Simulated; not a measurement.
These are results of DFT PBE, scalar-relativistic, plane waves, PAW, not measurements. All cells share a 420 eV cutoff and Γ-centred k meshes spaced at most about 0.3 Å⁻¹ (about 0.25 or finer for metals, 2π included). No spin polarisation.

These are static total energies at zero pressure.

Compare these two cells of NbIn2Se3, each relaxed at this level.

A.

Space group P-3m1 (No. 164). a = 3.649 Å, b = 3.649 Å, c = 13.802 Å, α = 90.00°, β = 90.00°, γ = 120.00°
```
atom  site  symmetry       x       y       z
  Nb    1b      -3m.  0.0000  0.0000  0.5000
  In    2d       3m.  0.3333  0.6667  0.1430
  Se    2d       3m.  0.3333  0.6667  0.6163
  Se    1a      -3m.  0.0000  0.0000  0.0000
```

B.

Space group Pmn2_1 (No. 31). a = 3.639 Å, b = 14.290 Å, c = 6.063 Å, α = 90.00°, β = 90.00°, γ = 90.00°
```csv
atom,site,symmetry,x,y,z
Nb,2a,m..,0.0000,0.4996,0.0576
In,2a,m..,0.5000,0.7849,0.2068
In,2a,m..,0.0000,0.9323,0.4935
Se,2a,m..,0.0000,0.6148,0.3912
Se,2a,m..,0.5000,0.6153,0.8975
Se,2a,m..,0.5000,0.0839,0.4517
```

Task: Which is lower in energy, and by how much?

Result: B is lower, by 94 meV/atom. A has space group P-3m1 (No. 164), 26.5 Å³/atom and no gap on its mesh; B has space group Pmn2_1 (No. 31), 26.3 Å³/atom and no gap. Counting Se atoms around In and Nb (those within 1.25 times the shortest such distance or 1.15 times the sum of covalent radii, 1.27 where that leaves under three; a plus sign parts nearer from farther groups; a slash parts the counts of unlike sites), A has Nb 6, In 3 and B has Nb 6, In 3+1/5. Origin: A, invented; B, invented, then shaken at random and relaxed again. Shaken at random and relaxed again, A came back.

Weakly bound directions are ill-defined at this level, which has no dispersion term (P-3m1), and this can change margins and order among such cells. In P-3m1 an odd number of electrons in the primitive cell allows no gap without spin; a larger cell or a magnetic state could open one. A magnetic state wasn't ruled out in cells without spin, among them P-3m1. Cells without such a test can be saddle points.
